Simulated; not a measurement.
All numbers below come from DFT PBE, scalar-relativistic, plane waves, PAW. All cells share a 420 eV cutoff and Γ-centred k meshes spaced at most about 0.3 Å⁻¹ (about 0.25 or finer for metals, 2π included). No spin polarisation in the final relaxations.

Temperature and zero-point effects are left out. All come from trial cells, and lower structures may exist.

**Question.** These unrelaxed guesses for HfNbO2 are each relaxed within their symmetry. Order them by the energy at which they end, lowest first.
A.

```cif
data_structure
_symmetry_space_group_name_H-M 'R-3m:H'
_symmetry_Int_Tables_number 166
_cell_length_a 3.2103
_cell_length_b 3.2103
_cell_length_c 17.2575
_cell_angle_alpha 90.000
_cell_angle_beta 90.000
_cell_angle_gamma 120.000
_cell_volume 154.03
loop_
_atom_site_label
_atom_site_type_symbol
_atom_site_symmetry_multiplicity
_atom_site_Wyckoff_symbol
_atom_site_fract_x
_atom_site_fract_y
_atom_site_fract_z
_atom_site_occupancy
Hf1 Hf 3 b 0.33333 0.66667 0.16667 1
Nb1 Nb 3 a 0.00000 0.00000 0.00000 1
O1 O 6 c 0.66667 0.33333 0.07080 1
```

B.

```cif
data_structure
_symmetry_space_group_name_H-M 'R-3m:H'
_symmetry_Int_Tables_number 166
_cell_length_a 3.2658
_cell_length_b 3.2658
_cell_length_c 16.6610
_cell_angle_alpha 90.000
_cell_angle_beta 90.000
_cell_angle_gamma 120.000
_cell_volume 153.89
loop_
_atom_site_label
_atom_site_type_symbol
_atom_site_symmetry_multiplicity
_atom_site_Wyckoff_symbol
_atom_site_fract_x
_atom_site_fract_y
_atom_site_fract_z
_atom_site_occupancy
Hf1 Hf 3 a 0.00000 0.00000 0.00000 1
Nb1 Nb 3 b 0.66667 0.33333 0.83333 1
O1 O 6 c 0.33333 0.66667 0.90813 1
```

C.

```cif
data_structure
_symmetry_space_group_name_H-M 'P4/nmm:1'
_symmetry_Int_Tables_number 129
_cell_length_a 3.2739
_cell_length_b 3.2739
_cell_length_c 8.5975
_cell_angle_alpha 90.000
_cell_angle_beta 90.000
_cell_angle_gamma 90.000
_cell_volume 92.15
loop_
_atom_site_label
_atom_site_type_symbol
_atom_site_symmetry_multiplicity
_atom_site_Wyckoff_symbol
_atom_site_fract_x
_atom_site_fract_y
_atom_site_fract_z
_atom_site_occupancy
Hf1 Hf 2 c 0.50000 0.00000 0.23098 1
Nb1 Nb 2 b 0.00000 0.00000 0.50000 1
O1 O 2 a 0.50000 0.50000 0.00000 1
O2 O 2 c 0.00000 0.50000 0.34556 1
```

D.

```cif
data_structure
_symmetry_space_group_name_H-M 'P4/mmm'
_symmetry_Int_Tables_number 123
_cell_length_a 3.2741
_cell_length_b 3.2741
_cell_length_c 4.6305
_cell_angle_alpha 90.000
_cell_angle_beta 90.000
_cell_angle_gamma 90.000
_cell_volume 49.64
loop_
_atom_site_label
_atom_site_type_symbol
_atom_site_symmetry_multiplicity
_atom_site_Wyckoff_symbol
_atom_site_fract_x
_atom_site_fract_y
_atom_site_fract_z
_atom_site_occupancy
Hf1 Hf 1 d 0.50000 0.50000 0.50000 1
Nb1 Nb 1 a 0.00000 0.00000 0.00000 1
O1 O 1 c 0.50000 0.50000 0.00000 1
O2 O 1 b 0.00000 0.00000 0.50000 1
```

**Answer.** A (ends in R-3m, 0 meV/atom), C (ends in P4/nmm, 47 meV/atom), B (ends in R-3m, 115 meV/atom), D (ends in P4/mmm, 145 meV/atom).

These runs have no spin–orbit coupling, which can matter for Hf. In R-3m at 11.5 Å³/atom, R-3m at 11.7 Å³/atom, P4/mmm an odd number of electrons in the primitive cell allows no gap without spin; a larger cell or a magnetic state could open one. A magnetic state wasn't ruled out in cells without spin, among them P4/nmm, P4/mmm. Cells relaxed within their symmetry can be saddle points. Some structure types and database cells were kept out of the candidates from the start, so a known form may be missing.

Time and hardware: 4 of the runs behind this (PBE cell relaxation; inputs of 4 to 8 atoms) took 2.2 to 12 min of wall time each, on one thread of AMD EPYC (Zen 3). Launch command: `dft run input.yaml --threads 1 --pin off --max-ram 2560MiB --backend cpu --events-out ev --progress --plain --runs-dir out`. The hosts were shared with other jobs. The program was a development build.
